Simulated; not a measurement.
Method: DFT PBE, scalar-relativistic, plane waves, PAW. All cells share a 420 eV cutoff and Γ-centred k meshes spaced at most about 0.3 Å⁻¹ (about 0.25 or finer for metals, 2π included). No spin polarisation.

These are static total energies at zero pressure.

Two relaxed structures of Pd₂W₂Se:

A.

```yaml
crystal:
  lattice:
    - [-1.39286, 1.39286, 10.57278]
    - [1.39286, -1.39286, 10.57278]
    - [1.39286, 1.39286, -10.57278]
  atoms:
    - { symbol: Pd, position: [0.39237, 0.39237, 0.00000] }
    - { symbol: Pd, position: [0.60763, 0.60763, 0.00000] }
    - { symbol: W, position: [0.80208, 0.80208, 0.00000] }
    - { symbol: W, position: [0.19792, 0.19792, 0.00000] }
    - { symbol: Se, position: [0.00000, 0.00000, 0.00000] }
```

B.

```yaml
crystal:
  lattice:
    - [2.92379, 0.00000, 0.00000]
    - [-1.46189, 2.53207, 0.00000]
    - [0.00000, 0.00000, 10.72644]
  atoms:
    - { symbol: Pd, position: [0.33333, 0.66667, 0.60812] }
    - { symbol: Pd, position: [0.66667, 0.33333, 0.39188] }
    - { symbol: W, position: [0.66667, 0.33333, 0.80654] }
    - { symbol: W, position: [0.33333, 0.66667, 0.19346] }
    - { symbol: Se, position: [0.00000, 0.00000, 0.00000] }
```

Question: Which would you expect to be lower, and how large is the difference?

Answer: A is lower, by 174 meV/atom. A has space group I4/mmm (No. 139), 16.4 Å³/atom and no gap on its mesh; B has space group P-3m1 (No. 164), 15.9 Å³/atom and no gap. Counting Pd or W atoms around Se (for each partner element, those within 1.25 times its shortest distance or 1.15 times the sum of covalent radii, where it is the nearest in units of that sum or under 1.3), A has Se 8 and B has Se 6. The lower one is the more open, so pressure narrows the difference. Even the lower one lies +0.07 eV/atom against the reference forms of the elements (uncorrected), so neither is stable at this level. In A, Pd is surrounded by 4 W at 2.74 Å, 4 Pd at 2.79 Å and 4 Se at 3.01 Å; W has 4 Pd at 2.74 Å, 4 W at 2.79 Å and 4 W at 2.95 Å; around Se lie 4 Se at 2.79 Å and 8 Pd at 3.01 Å. In B, Pd is surrounded by 3 W at 2.72 Å and 9 Pd at 2.87–2.92 Å; W is surrounded by 3 Se at 2.67 Å, 3 Pd at 2.72 Å and 6 W at 2.92 Å; Se is surrounded by 6 W at 2.67 Å and 6 Se at 2.92 Å. Both come from invented guesses.

Spin–orbit coupling, which can matter for W, is left out. Cells relaxed within their symmetry can be saddle points.
